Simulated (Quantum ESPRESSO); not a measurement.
# SiC (Moissanite 3C): modes at Γ and the response to a field, part 2 of 4

Aim: the zone-centre modes of SiC (Moissanite 3C).

Quantum ESPRESSO 7.5; DFT LDA, scalar-relativistic, plane waves, JTH PAW pseudopotentials.

So far. Step 2 (A first look): A gap of 1.3 eV opens on this mesh, so the crystal is taken as an insulator; the start stands at -4.7 GPa. Step 4 (Ground state): The cell stands at -0.045 GPa, close enough for phonons.

## 5. Linear response at Γ

At q = 0 one unit cell holds all displacements; symmetry groups them into irreducible representations that are solved one by one. The response to a field gives ε∞ and the Born charges, which polar modes need.

The input, ph.in:

```
phonons
&inputph
   prefix = 'x'
   outdir = './tmp'
   fildyn = 'g.dyn'
   tr2_ph = 1.0d-18
   epsil = .true.
/
0.000000000000 0.000000000000 0.000000000000
```

Run with:

```
$ OMP_NUM_THREADS=1 mpirun -n 4 ph.x -nk 4 -in ph.in > ph.out
```

Output:

```text
[banners, grids, parts of the stress and lines that vanish by symmetry left out]
[banner, memory and clock lines left out]
Program PHONON v.7.5

     ./tmp/x.save/

     file Si.upf: wavefunction(s)  0S 0P renormalized
     file C.upf: wavefunction(s)  0S 2P 0P renormalized

     IMPORTANT: XC functional enforced from input :
     Exchange-correlation= PW
                           (   1   4   0   0   0   0   0)
     Any further DFT definition will be discarded
     Please, verify this is what you really want

     G-vector sticks info

     Check: negative core charge=   -0.000011

     negative rho (up, down):  5.581E-03 0.000E+00
     Reading collected, re-writing distributed wavefunctions in ./tmp/

     Number and degeneracy of irreps per q-point
       N         xq(1)         xq(2)         xq(3)   N irreps
       1   0.000000000   0.000000000   0.000000000       2
        3   3

     Calculation of q =    0.0000000   0.0000000   0.0000000

     phonons

     bravais-lattice index     =            0
     lattice parameter (alat)  =       5.7819  a.u.
     unit-cell volume          =     136.6753 (a.u.)^3
     number of atoms/cell      =            2
     number of atomic types    =            2
     kinetic-energy cut-off    =      60.0000  Ry
     charge density cut-off    =     480.0000  Ry
     convergence threshold     =      1.0E-18
     beta                      =       0.7000
     number of iterations used =            4
     Exchange-correlation= PW
                           (   1   4   0   0   0   0   0)

     celldm(1)=    5.78187  celldm(2)=    0.00000  celldm(3)=    0.00000
     celldm(4)=    0.00000  celldm(5)=    0.00000  celldm(6)=    0.00000

     crystal axes: (cart. coord. in units of alat)
               a(1) = ( -0.7071  0.0000  0.7071 )
               a(2) = (  0.0000  0.7071  0.7071 )
               a(3) = ( -0.7071  0.7071  0.0000 )

     reciprocal axes: (cart. coord. in units 2 pi/alat)
               b(1) = ( -0.7071 -0.7071  0.7071 )
               b(2) = (  0.7071  0.7071  0.7071 )
               b(3) = ( -0.7071  0.7071 -0.7071 )

     Atoms inside the unit cell:

     Cartesian axes

     site n.  atom      mass           positions (alat units)
        1  Si     28.0850   tau(    1) = (    0.00000    0.00000    0.00000  )
        2  C      12.0110   tau(    2) = (   -0.35355    0.35355    0.35355  )

     Computing dynamical matrix for
                    q = (   0.0000000   0.0000000   0.0000000 )

     25 Sym.Ops. (with q -> -q+G )

     G cutoff =  406.4604  (  24309 G-vectors)     FFT grid: ( 45, 45, 45)
     G cutoff =  203.2302  (   8609 G-vectors)  smooth grid: ( 30, 30, 30)
     number of k points=    72
                       cart. coord. in units 2pi/alat
        k(    1) = (   0.0000000   0.0000000   0.0000000), wk =   0.0011574
        k(    2) = (  -0.0589256   0.0589256  -0.0589256), wk =   0.0092593
        k(    3) = (  -0.1178511   0.1178511  -0.1178511), wk =   0.0092593
        [... further k-points left out ...]

     PseudoPot. # 1 for Si read from file:
     ./pseudo/Si.upf
     Pseudo is Projector augmented-wave + core cor, Zval =  4.0
     Shape of augmentation charge: BESSEL
     Using radial grid of  988 points,  4 beta functions with:
                l(1) =   0
                l(2) =   0
                l(3) =   1
                l(4) =   1
     Q(r) pseudized with 0 coefficients

     PseudoPot. # 2 for C  read from file:
     ./pseudo/C.upf
     Pseudo is Projector augmented-wave + core cor, Zval =  4.0
     Shape of augmentation charge: SINC**2
     Using radial grid of  920 points,  4 beta functions with:
                l(1) =   0
                l(2) =   0
                l(3) =   1
                l(4) =   1
     Q(r) pseudized with 0 coefficients

     Mode symmetry, T_d (-43m)  point group:

     Electric field:
     Dielectric constant
     Born effective charges as d Force / d E

     Atomic displacements:
     There are    2 irreducible representations

     Representation     1      3 modes -  To be done

     Representation     2      3 modes -  To be done

     Alpha used in Ewald sum =   2.8000

     negative rho (up, down):  5.581E-03 0.000E+00

     Electric Fields Calculation

      iter #   1   av.it.:   6.4
      thresh= 1.000E-02 alpha_mix =  0.700 |ddv_scf|^2 =  3.982E-08

      iter #   2   av.it.:  12.5
      thresh= 1.995E-05 alpha_mix =  0.700 |ddv_scf|^2 =  4.071E-10

      iter #   3   av.it.:  12.6
      thresh= 2.018E-06 alpha_mix =  0.700 |ddv_scf|^2 =  2.016E-11

      iter #   4   av.it.:  12.8
      thresh= 4.490E-07 alpha_mix =  0.700 |ddv_scf|^2 =  1.184E-13

      iter #   5   av.it.:  12.3
      thresh= 3.441E-08 alpha_mix =  0.700 |ddv_scf|^2 =  1.822E-15

      iter #   6   av.it.:  12.2
      thresh= 4.268E-09 alpha_mix =  0.700 |ddv_scf|^2 =  2.661E-17

      iter #   7   av.it.:  12.5
      thresh= 5.158E-10 alpha_mix =  0.700 |ddv_scf|^2 =  2.590E-20

     End of electric fields calculation

          Dielectric constant in cartesian axis

          (       6.934798410      -0.000000000      -0.000000000 )
          (       0.000000000       6.934798410       0.000000000 )
          (      -0.000000000       0.000000000       6.934798410 )

          Effective charges (d Force / dE) in cartesian axis without acoustic sum rule applied (asr)

           atom    1  Si    Mean Z*:        2.71014
      Ex  (        2.71014       -0.00000        0.00000 )
      Ey  (        0.00000        2.71014       -0.00000 )
      Ez  (        0.00000       -0.00000        2.71014 )
           atom    2  C     Mean Z*:       -2.71128
      Ex  (       -2.71128        0.00000       -0.00000 )
      Ey  (        0.00000       -2.71128       -0.00000 )
      Ez  (        0.00000        0.00000       -2.71128 )

          Effective charges Sum: Mean:       -0.00114
             -0.00114        0.00000        0.00000
              0.00000       -0.00114        0.00000
              0.00000       -0.00000       -0.00114

          Effective charges (d Force / dE) in cartesian axis with asr applied:
           atom    1  Si    Mean Z*:        2.71071
      E*x (        2.71071       -0.00000        0.00000 )
      E*y (       -0.00000        2.71071        0.00000 )
      E*z (       -0.00000       -0.00000        2.71071 )
           atom    2  C     Mean Z*:       -2.71071
      E*x (       -2.71071        0.00000       -0.00000 )
      E*y (        0.00000       -2.71071       -0.00000 )
      E*z (        0.00000        0.00000       -2.71071 )

     Representation #   1 modes #   1   2   3

     Self-consistent Calculation

      iter #   1   av.it.:   5.7
      thresh= 1.000E-02 alpha_mix =  0.700 |ddv_scf|^2 =  1.115E-07

      iter #   2   av.it.:  12.8
      thresh= 3.339E-05 alpha_mix =  0.700 |ddv_scf|^2 =  1.152E-09

      iter #   3   av.it.:  13.0
      thresh= 3.394E-06 alpha_mix =  0.700 |ddv_scf|^2 =  4.287E-11

      iter #   4   av.it.:  12.6
      thresh= 6.548E-07 alpha_mix =  0.700 |ddv_scf|^2 =  1.081E-13

      iter #   5   av.it.:  12.9
      thresh= 3.288E-08 alpha_mix =  0.700 |ddv_scf|^2 =  2.424E-15

      iter #   6   av.it.:  13.1
      thresh= 4.924E-09 alpha_mix =  0.700 |ddv_scf|^2 =  1.166E-17

      iter #   7   av.it.:  12.9
      thresh= 3.415E-10 alpha_mix =  0.700 |ddv_scf|^2 =  1.772E-19

     End of self-consistent calculation

     Convergence has been achieved

     Representation #   2 modes #   4   5   6

     Self-consistent Calculation

      iter #   1   av.it.:   4.9
      thresh= 1.000E-02 alpha_mix =  0.700 |ddv_scf|^2 =  8.782E-09

      iter #   2   av.it.:  13.0
      thresh= 9.371E-06 alpha_mix =  0.700 |ddv_scf|^2 =  6.521E-10

      iter #   3   av.it.:  13.0
      thresh= 2.554E-06 alpha_mix =  0.700 |ddv_scf|^2 =  3.392E-12

      iter #   4   av.it.:  13.1
      thresh= 1.842E-07 alpha_mix =  0.700 |ddv_scf|^2 =  6.764E-14

      iter #   5   av.it.:  13.4
      thresh= 2.601E-08 alpha_mix =  0.700 |ddv_scf|^2 =  2.784E-16

      iter #   6   av.it.:  13.1
      thresh= 1.669E-09 alpha_mix =  0.700 |ddv_scf|^2 =  3.955E-18

      iter #   7   av.it.:  12.9
      thresh= 1.989E-10 alpha_mix =  0.700 |ddv_scf|^2 =  6.884E-20

     End of self-consistent calculation

     Convergence has been achieved

     Number of q in the star =    1
     List of q in the star:
          1   0.000000000   0.000000000   0.000000000

          Dielectric constant in cartesian axis

          (       6.934798410      -0.000000000      -0.000000000 )
          (       0.000000000       6.934798410       0.000000000 )
          (      -0.000000000       0.000000000       6.934798410 )

          Effective charges (d Force / dE) in cartesian axis without acoustic sum rule applied (asr)

           atom    1  Si    Mean Z*:        2.71014
      Ex  (        2.71014       -0.00000        0.00000 )
      Ey  (        0.00000        2.71014       -0.00000 )
      Ez  (        0.00000       -0.00000        2.71014 )
           atom    2  C     Mean Z*:       -2.71128
      Ex  (       -2.71128        0.00000       -0.00000 )
      Ey  (        0.00000       -2.71128       -0.00000 )
      Ez  (        0.00000        0.00000       -2.71128 )

          Effective charges Sum: Mean:       -0.00114
             -0.00114        0.00000        0.00000
              0.00000       -0.00114        0.00000
              0.00000       -0.00000       -0.00114

          Effective charges (d Force / dE) in cartesian axis with asr applied:
           atom    1  Si    Mean Z*:        2.71071
      E*x (        2.71071       -0.00000        0.00000 )
      E*y (       -0.00000        2.71071        0.00000 )
      E*z (       -0.00000       -0.00000        2.71071 )
           atom    2  C     Mean Z*:       -2.71071
      E*x (       -2.71071        0.00000       -0.00000 )
      E*y (        0.00000       -2.71071       -0.00000 )
      E*z (        0.00000        0.00000       -2.71071 )

     Diagonalizing the dynamical matrix

     q = (    0.000000000   0.000000000   0.000000000 )

 **************************************************************************
     freq (    1) =       0.006230 [THz] =       0.207806 [cm-1]
     freq (    2) =       0.006230 [THz] =       0.207806 [cm-1]
     freq (    3) =       0.006230 [THz] =       0.207806 [cm-1]
     freq (    4) =      23.946940 [THz] =     798.783949 [cm-1]
     freq (    5) =      23.946940 [THz] =     798.783949 [cm-1]
     freq (    6) =      23.946940 [THz] =     798.783949 [cm-1]
 **************************************************************************

     Mode symmetry, T_d (-43m)  point group:

     freq (   1-   3) =          0.2  [cm-1]   --> T_2  G_15 P_4   I+R
     freq (   4-   6) =        798.8  [cm-1]   --> T_2  G_15 P_4   I+R
```

Run time: 31 s. Hardware: 4 MPI ranks of AMD EPYC 7B13 (Zen 3), shared host.

Read from the output:

```
miss of the charge sum rule                                       : 0.001140 e
largest acoustic frequency at the zone centre before the sum rule : 0.21 cm⁻¹
highest optical zone-centre mode (no LO-TO term)                  : 798.8 cm⁻¹
lowest optical zone-centre mode                                   : 798.8 cm⁻¹
mean high-frequency dielectric constant                           : 6.935
largest Born charge in size (third of the trace)                  : 2.711 e
```

Born charge (rows field, columns displacement), before the sum rule (e), principal values of the symmetric part by kind of site:

| atom | atoms with these values | low | middle | high | mean |
| --- | --- | --- | --- | --- | --- |
| Si1 | 1 | 2.71 | 2.71 | 2.71 | 2.71 |
| C2 | 1 | -2.71 | -2.71 | -2.71 | -2.71 |

In full for C2:

```
-2.71  0.00  0.00
 0.00 -2.71  0.00
 0.00  0.00 -2.71
```

High-frequency dielectric tensor:

```
6.93 0.00 0.00
0.00 6.93 0.00
0.00 0.00 6.93
```

The acoustic modes at Γ come out as far as 0.2 cm⁻¹ from zero, where they should vanish, a small numerical error; the Born charges miss their sum rule by 0.0011 e, which is good.

## 6. Modes with the sum rule

A rigid shift of the crystal must cost nothing, but grids and finite bases break this; the acoustic sum rule is imposed before the matrix is diagonalised again. With Born charges the intensities follow, and the static dielectric tensor.

The input, dynmat.in:

```
&input
   fildyn = 'g.dyn'
   asr = 'simple'
   fileig = 'dynmat.eig'
   lperm = .true.
/
```

Run with:

```
$ dynmat.x -in dynmat.in > dynmat.out
```

Output:

```text
[banner, memory and clock lines left out]
Program DYNMAT v.7.5

     Reading Dynamical Matrix from file g.dyn
     ...Force constants read
     ...epsilon and Z* read
     A direction for q was not specified:TO-LO splitting will be absent

     Polarizability (A^3 units)
     multiply by 0.335766 for Clausius-Mossotti correction
         9.565104    0.000000   -0.000000
        -0.000000    9.565104    0.000000
        -0.000000    0.000000    9.565104

     IR activities are in (D/A)^2/amu units

# mode   [cm-1]    [THz]      IR
    1     -0.00   -0.0000    0.0000
    2     -0.00   -0.0000    0.0000
    3      0.00    0.0000    0.0000
    4    798.78   23.9469   20.1503
    5    798.78   23.9469   20.1503
    6    798.78   23.9469   20.1503

Electronic dielectric permittivity tensor (relative, adimensional)
         6.934798    0.000000   -0.000000
        -0.000000    6.934798    0.000000
        -0.000000    0.000000    6.934798

 ... with zone-center polar mode contributions
        10.260495    0.000000   -0.000000
         0.000000   10.260495   -0.000000
        -0.000000   -0.000000   10.260495
```

Elapsed: 0.6 s, on 1 thread.

Numbers from this step:

```
mean static dielectric constant : 10.26
```

Unit eigenvectors of the mass-weighted matrix after the sum rule; no LO-TO term. Modes at Γ, with each element's share of the kinetic energy:

| mode | frequency (cm⁻¹) | symmetry | Si % | C % |
| --- | --- | --- | --- | --- |
| 1 | 0.0 | acoustic | 70 | 30 |
| 2 | 0.0 | acoustic | 70 | 30 |
| 3 | 0.0 | acoustic | 70 | 30 |
| 4 | 798.8 | T2 | 30 | 70 |
| 5 | 798.8 | T2 | 30 | 70 |
| 6 | 798.8 | T2 | 30 | 70 |

Displacements in mode 5 (798.8 cm⁻¹), the largest set to 1:
```
Si1  0.00 -0.02 -0.43
C2   0.00  0.06  1.00
```

Degenerate modes summed, no LO-TO term. Infrared lines, with heights relative to the strongest:

| position (cm⁻¹) | lines merged | label | IR intensity, relative |
| --- | --- | --- | --- |
| 799 | 3 | T2 | 100 |

Static dielectric tensor (ions relaxed, fixed cell):

```
10.26  0.00  0.00
 0.00 10.26  0.00
 0.00  0.00 10.26
```

The rule moves no optical mode by more than 0.1 cm⁻¹.

## 7. The LO-TO splitting (1 0 0)

A longitudinal polar mode sets up a macroscopic field that stiffens it; the term hangs on the direction from which q goes to zero.

The input, dynmat.in:

```
&input
   fildyn = 'g.dyn'
   asr = 'simple'
   fileig = 'dynmat.eig'
   q(1) = 1.0
   q(2) = 0.0
   q(3) = 0.0
/
```

Run with:

```
$ dynmat.x -in dynmat.in > dynmat.out
```

Output:

```text
[banner, memory and clock lines left out]
Program DYNMAT v.7.5

     Reading Dynamical Matrix from file g.dyn
     ...Force constants read
     ...epsilon and Z* read

     Polarizability (A^3 units)
     multiply by 0.335766 for Clausius-Mossotti correction
         9.565104    0.000000   -0.000000
        -0.000000    9.565104    0.000000
        -0.000000    0.000000    9.565104

     IR activities are in (D/A)^2/amu units

# mode   [cm-1]    [THz]      IR
    1     -0.00   -0.0000    0.0000
    2      0.00    0.0000    0.0000
    3      0.00    0.0000    0.0000
    4    798.78   23.9469   20.1503
    5    798.78   23.9469   20.1503
    6    971.62   29.1284   20.1503
```

It took 0.6 s on 1 thread.

This step gave:

- highest mode moved by the LO-TO term: 971.6 cm⁻¹

Zone-centre frequencies as printed; negative means imaginary. Modes:

| mode | frequency (cm⁻¹) |
| --- | --- |
| 1 | 0 |
| 2 | 0 |
| 3 | 0 |
| 4 | 798.8 |
| 5 | 798.8 |
| 6 | 971.6 |

The field moves one mode, from 799 to 972 cm⁻¹; the others stay.

## 8. Ground state, volume × 0.94

Bonds stiffen under compression, so frequencies follow the volume; the atoms are not relaxed anew.

The input, scf.in:

```
&control
   calculation = 'scf'
   prefix = 'x'
   outdir = './tmp'
   pseudo_dir = './pseudo'
   tprnfor = .true.
   tstress = .true.
/
&system
   ibrav = 0
   nat = 2
   ntyp = 2
   ecutwfc = 60.0
   ecutrho = 480.0
   occupations = 'fixed'
   nbnd = 6
/
&electrons
   conv_thr = 1.0d-12
   mixing_beta = 0.7
   electron_maxstep = 100
/
ATOMIC_SPECIES
 Si     28.0850  Si.upf
 C      12.0110  C.upf
CELL_PARAMETERS angstrom
    -2.119322962    0.000000000    2.119322962
     0.000000000    2.119322962    2.119322962
    -2.119322962    2.119322962    0.000000000
ATOMIC_POSITIONS crystal
 Si     0.000000000   0.000000000   0.000000000
 C      0.250000000   0.250000000   0.250000000
K_POINTS automatic
 12 12 12 0 0 0
```

Run with:

```
$ OMP_NUM_THREADS=1 mpirun -n 4 pw.x -nk 4 -in scf.in > scf.out
```

Output:

```text
[banners, grids, parts of the stress and lines that vanish by symmetry left out]
[banner, memory and clock lines left out]
Program PWSCF v.7.5

[...]
kinetic-energy cutoff     =      60.0000  Ry
     charge density cutoff     =     480.0000  Ry
     scf convergence threshold =      1.0E-12
[...]
Exchange-correlation= SLA PW NOGX NOGC
                           (   1   4   0   0   0   0   0)
[...]
24 Sym. Ops. (no inversion) found
[...]
number of k points=    72
[...]
End of self-consistent calculation
[...]
highest occupied, lowest unoccupied level (ev):    10.3728   11.6124
!    total energy              =     -62.50625324 Ry
[...]
convergence has been achieved in  12 iterations
[...]
atom    1 type  1   force =     0.00000000   -0.00000000    0.00000000
     atom    2 type  2   force =    -0.00000000    0.00000000   -0.00000000
     Total force =     0.000000     Total SCF correction =     0.000000
[...]
total   stress  (Ry/bohr**3)                   (kbar)     P=      159.45
[...]
XML data file, charge density, pseudopotentials, collected wavefunctions
```

The job ended after 3.9 s (4 MPI ranks; 15 s of CPU time).

This step gave:

```
volume per atom   : 9.519 Å³
pressure          : 15.94 GPa
gap on the k-mesh : 1.240 eV
```

(Continued in part 3 of 4.)

[Host names and launcher messages were left out of these logs when they were recorded.]

[Logs are printed without paths, hosts, clocks, repeated set-up lines and the standing remarks that a program may print on its own settings, such as how far it seeks lower states.]

[Hosts, paths, dates, database ids (printed as entryN), source tags and the programs' standing remarks are cut or masked in the printed files.]
